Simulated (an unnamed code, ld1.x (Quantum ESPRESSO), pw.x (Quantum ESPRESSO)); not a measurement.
## S: does the TM potential hold in the solid?

ld1.x (Quantum ESPRESSO) 7.5 input, shortened:

```
&input
   title='S', zed=16., rel=1, dft='PBE', iswitch=3,
   config='[Ne] 3s2 3p4 3d-2'
 /
 &inputp
   pseudotype=2, tm=.true., lloc=-1, rcloc=1.00,
   nlcc=.true., new_core_ps=.true.
 /
3
3S  1  0   2.00   0.00  1.40  1.40  0.0
3P  2  1   4.00   0.00  1.30  1.30  0.0
3D  3  2  -2.00   0.45  1.55  1.55  0.0
 &test
   configts(1)='3s2 3p4'
 /
```

Atomic tests: cutoffs needed: 50 Ry and 90 Ry (the cutoffs (Ry, on a coarse ladder) from which the occupation-weighted sum of valence levels, in a spherical-Bessel basis at the reference potential, stays within 10 and 1 mRy of its value at 400 Ry); ghost test: no extra level below or beside the all-electron valence levels (s, p, d, f tested) (spherical-Bessel basis up to 400 Ry, 20 bohr box); largest excitation error: +170 meV (all-electron minus pseudo) for 3s2 3p1, out of 7 test configurations.

Crystal test: sc S in pw.x 7.5, no spin, 13³ k-points, Fermi–Dirac smearing 0.01 Ry, cutoffs 110/440 Ry. The reference is all-electron LAPW (unnamed code) with the same functional, mesh and smearing; V0 and B0 come from Birch–Murnaghan fits to the pressures at five volumes. Errors are pseudo minus all-electron; Δ is the rms difference of the E(V) curves that follow from these fits, minima aligned, over ±6 % about the mean V0. Mesh and smearing are coarse, so the numbers serve the comparison and aren't converged zero-temperature values; the lattice is a test structure that the element need not adopt.

```csv
V (Å³/atom),P all-electron (GPa),P pseudo (GPa)
16.550,3.92,2.27
16.985,1.46,-0.07
17.421,-0.69,-2.13
17.857,-2.58,-3.93
18.292,-4.24,-5.51
```

All-electron: a0 = 2.585 Å (V0 = 17.27 Å³/atom), B0 = 83.6 GPa.

Pseudopotential: mean pressure error (GPa): -1.45; a0 (Å): 2.570; a0 error (%): -0.59; B0 error (%): +2.8; Δ (meV/atom): 5.6. This is a poor potential for the solid. The logarithmic derivative shows an extra or strongly shifted pseudo pole above the reference energy (s near 0.43 Ry).

**Question.** At the middle volume, how do free energy and pressure move when the wave cutoff is lowered (ecutrho kept at four times it)?

**Answer.**

```tsv
cutoff (Ry)	shift of F (meV/atom)	shift of P (GPa)
50	+110.4	-2.64
66	+16.9	-0.40
88	+7.6	+0.16
```

Input at the middle volume:

```
&control
  calculation='scf', prefix='x', pseudo_dir='./', outdir='./tmp', tstress=.true., disk_io='none'
/
&system
  ibrav=0, nat=1, ntyp=1, ecutwfc=110, ecutrho=440, nbnd=10,
  occupations='smearing', smearing='fd', degauss=0.01
/
&electrons
  conv_thr=1e-09, mixing_beta=0.4, electron_maxstep=70
/
ATOMIC_SPECIES
S 1.0 S.UPF
CELL_PARAMETERS angstrom
  2.59233442 0.00000000 0.00000000
  0.00000000 2.59233442 0.00000000
  0.00000000 0.00000000 2.59233442
ATOMIC_POSITIONS crystal
S 0.0000 0.0000 0.0000
K_POINTS automatic
13 13 13 0 0 0
```

```bash
pw.x < S.scf.in > S.scf.out
```

Lines of the output:

```
Message from routine setup:
     using ibrav=0 with symmetry is DISCOURAGED, use correct ibrav instead
     lattice parameter (alat)  =       4.8988  a.u.
     unit-cell volume          =     117.5627 (a.u.)^3
     number of electrons       =         6.00
     number of Kohn-Sham states=           10
     kinetic-energy cutoff     =     110.0000  Ry
     charge density cutoff     =     440.0000  Ry
     scf convergence threshold =      1.0E-09
     Exchange-correlation= PBE
     number of k points=    84  Fermi-Dirac smearing, width (Ry)=  0.0100
     iteration #  1     ecut=   110.00 Ry     beta= 0.40
     total energy              =     -31.59269221 Ry
     estimated scf accuracy    <       0.00151323 Ry
     iteration #  2     ecut=   110.00 Ry     beta= 0.40
     total energy              =     -31.59288439 Ry
     estimated scf accuracy    <       0.00057070 Ry
     iteration #  3     ecut=   110.00 Ry     beta= 0.40
     total energy              =     -31.59289844 Ry
     estimated scf accuracy    <       0.00000018 Ry
     iteration #  4     ecut=   110.00 Ry     beta= 0.40
     total energy              =     -31.59289889 Ry
     estimated scf accuracy    <       0.00000004 Ry
     iteration #  5     ecut=   110.00 Ry     beta= 0.40
     total energy              =     -31.59289891 Ry
     estimated scf accuracy    <          1.0E-09 Ry
     iteration #  6     ecut=   110.00 Ry     beta= 0.40
     the Fermi energy is     8.2098 ev
!    total energy              =     -31.59289891 Ry
     estimated scf accuracy    <          1.0E-10 Ry
     smearing contrib. (-TS)   =      -0.00219006 Ry
     The total energy is F=E-TS. E is the sum of the following terms:
     one-electron contribution =       3.72445336 Ry
     hartree contribution      =       1.47253360 Ry
     xc contribution           =     -15.93714751 Ry
     ewald contribution        =     -20.85054829 Ry
     convergence has been achieved in   6 iterations
          total   stress  (Ry/bohr**3)                   (kbar)     P=      -21.29
     Message from routine punch:
     Nothing written, as per user request (disk_io='none')
```

The run at the middle volume (84 k-points, 6 iterations) took about 33 s on one core of a shared host (Neoverse-N1, 64 threads, 498 GiB, load 26).
